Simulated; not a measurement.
Input and command of a plane-wave DFT calculation:

```yaml
crystal:
  lattice:
    - [0.0, 2.5184949798, 2.5184949798]
    - [2.5184949798, 0.0, 2.5184949798]
    - [2.5184949798, 2.5184949798, 0.0]
  atoms:
    - { symbol: Nb, position: [0.0, 0.0, 0.0] }
    - { symbol: Rh, position: [0.5, 0.5, 0.5] }
basis:
  ecutwfc: 420
kpoints:
  mp_grid: { grid: [6, 6, 6] }
hamiltonian:
  xc: pbe
scf:
  occupations: { method: gaussian, width: 0.1 }
  lower_state_search: "off"
output:
  forces: true
  stress: true
  eigenvalues: true
relax:
  adjacent_minimum: "off"
  f_tol: 0.04
  max_steps: 70
  cell: { stress_tol: 0.4 }
```

```bash
dft run input.yaml --threads 1 --pin off --max-ram 2560MiB --backend cpu --events-out ev --progress --plain --runs-dir out
```

Processor: AMD EPYC 7R43 64-Core Processor (Zen 3), 1 thread, on a host shared with other jobs.

Question: How long does it run, and how much memory does it take?

Answer: About 7.3 s on 1 thread of AMD EPYC 7R43 64-Core Processor (Zen 3), with other jobs on the host, peak memory 0.34 GiB. It solves 19 bands at 16 k points (the mesh reduced by the symmetry that the task leaves, which can be less than the crystal's) with about 725 plane waves (on the last cell), in 30 SCF iterations over 5 ionic steps.
